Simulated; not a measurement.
Method: DFT PBE, scalar-relativistic, plane waves, PAW. All cells share a 420 eV cutoff and Γ-centred k meshes spaced at most about 0.3 Å⁻¹ (about 0.25 or finer for metals, 2π included). Spin is collinear in cells that carry moments; the others ran without spin or lost their moments.

All energies are static (0 K, no zero-point motion).

Two forms of ScWSe2O2 were relaxed alike.

A. (no moments) Space group Fmm2 (No. 42), orthorhombic, a = 7.337 Å, b = 7.622 Å, c = 8.563 Å. Sc is surrounded by 2 O at 2.05 Å, 2 Se at 2.72 Å, 2 Se at 3.02 Å and 1 W at 3.30 Å; W has 2 O at 1.81 Å, 2 Se at 2.38 Å and 1 Sc at 3.30 Å; Se is surrounded by 1 W at 2.38 Å, 1 Sc at 2.72 Å and 1 Sc at 3.02 Å; O is surrounded by 1 W at 1.81 Å and 1 Sc at 2.05 Å.

B. (parallel moments up to 0.5 μB) Space group P3m1 (No. 156), trigonal, a = 3.266 Å, c = 16.952 Å. Around Sc lie 6 O at 2.15 Å; around W lie 6 Se at 2.54 Å; Se on its first site is surrounded by 3 W at 2.54 Å; Se on its second site has 3 W at 2.54 Å; O on its first site is surrounded by 1 O at 2.07 Å and 3 Sc at 2.15 Å; 1 more site not described.

Question: Which form is favoured at zero pressure, and by what margin per atom?

Answer: A is lower, by 105 meV/atom. A has space group Fmm2 (No. 42), 20.0 Å³/atom and no gap on its mesh; B has space group P3m1 (No. 156), 26.1 Å³/atom and no gap. Counting O or Se atoms around Sc and W (for each partner element, those within 1.25 times its shortest distance or 1.15 times the sum of covalent radii, where it is the nearest in units of that sum or under 1.3), A has Sc 6, W 4 and B has Sc 6, W 6. Their magnetic states differ too. Both come from invented guesses.

Weakly bound directions are ill-defined at this level, which has no dispersion term (P3m1), and this can change margins and order among such cells. Spin–orbit coupling, which can matter for W, is left out. In Fmm2 an odd number of electrons in the primitive cell allows no gap without spin; a larger cell or a magnetic state could open one. A magnetic state wasn't ruled out in cells without spin, among them Fmm2. The magnetic state reached may not be the lowest. Cells relaxed within their symmetry can be saddle points. Some structure types and database cells were kept out of the candidates from the start, so a known form may be missing.
